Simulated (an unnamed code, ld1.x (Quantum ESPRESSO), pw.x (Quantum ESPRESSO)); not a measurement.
B (Z = 5): does the ultrasoft potential hold in the solid?

ld1.x (Quantum ESPRESSO) 7.5 input, shortened:

```
&input
   title='B', zed=5., rel=1, dft='PBESOL', iswitch=3,
   config='[He] 2s2 2p1 3d-2'
 /
 &inputp
   pseudotype=3, tm=.true., lloc=-1, rcloc=2.25,
   nlcc=.true., new_core_ps=.true., rcore=0.85
 /
5
2S  1  0   2.00   0.00  1.40  1.80  0.0
2S  1  0   0.00   2.20  1.40  1.80  0.0
2P  2  1   1.00   0.00  2.20  3.05  0.0
2P  2  1   0.00   0.45  2.20  3.05  0.0
3D  3  2  -2.00   0.10  2.60  2.90  0.0
 &test
   configts(1)='2s2 2p1'
 /
```

Atomic tests: cutoffs needed: 6 Ry and 10 Ry (the cutoffs (Ry, on a coarse ladder) from which the occupation-weighted sum of valence levels, in a spherical-Bessel basis at the reference potential, stays within 10 and 1 mRy of its value at 400 Ry); ghost test: no extra level below or beside the all-electron valence levels (s, p, d, f tested) (spherical-Bessel basis up to 400 Ry, 20 bohr box); largest excitation error: +96 meV (all-electron minus pseudo) for 2s1 2p0, out of 7 test configurations.

Crystal test: fcc B in pw.x 7.5, no spin, 18³ k-points, Fermi–Dirac smearing 0.01 Ry, cutoffs 40/600 Ry. The reference is all-electron LAPW (unnamed code) with the same functional, mesh and smearing; V0 and B0 come from Birch–Murnaghan fits to the pressures at five volumes. Errors are pseudo minus all-electron; Δ is the rms difference of the E(V) curves that follow from these fits, minima aligned, over ±6 % about the mean V0. Mesh and smearing are coarse, so the numbers serve the comparison and aren't converged zero-temperature values; the lattice is a test structure that the element need not adopt.

All-electron: a0 = 2.856 Å (V0 = 5.83 Å³/atom), B0 = 278.7 GPa.

Problem. How far does the potential miss the all-electron equation of state?

Solution. mean pressure error (GPa): +87.08. The pressure does not cross zero within the volumes sampled, so no fit is given. The largest radius (3.05 bohr) exceeds half the bond length (1.91 bohr), so the spheres overlap, which is one possible source of error among others. This is a poor potential for the solid.

```
V (Å³/atom)  P all-electron (GPa)  P pseudo (GPa)
      5.544                 15.12          108.89
      5.690                  6.84           97.27
      5.836                 -0.51           86.58
      5.982                 -7.04           76.70
      6.128                -12.83           67.56
```

Problem. At the middle volume, how do free energy and pressure move when the wave cutoff is lowered (ecutrho held at 600 Ry)?

Solution.

```tsv
cutoff (Ry)	shift of F (meV/atom)	shift of P (GPa)
18	+10.4	-0.73
24	+1.0	+0.01
32	+0.4	-0.05
```

The 8 pw.x runs together took about 17 s on one core of a shared server CPU.
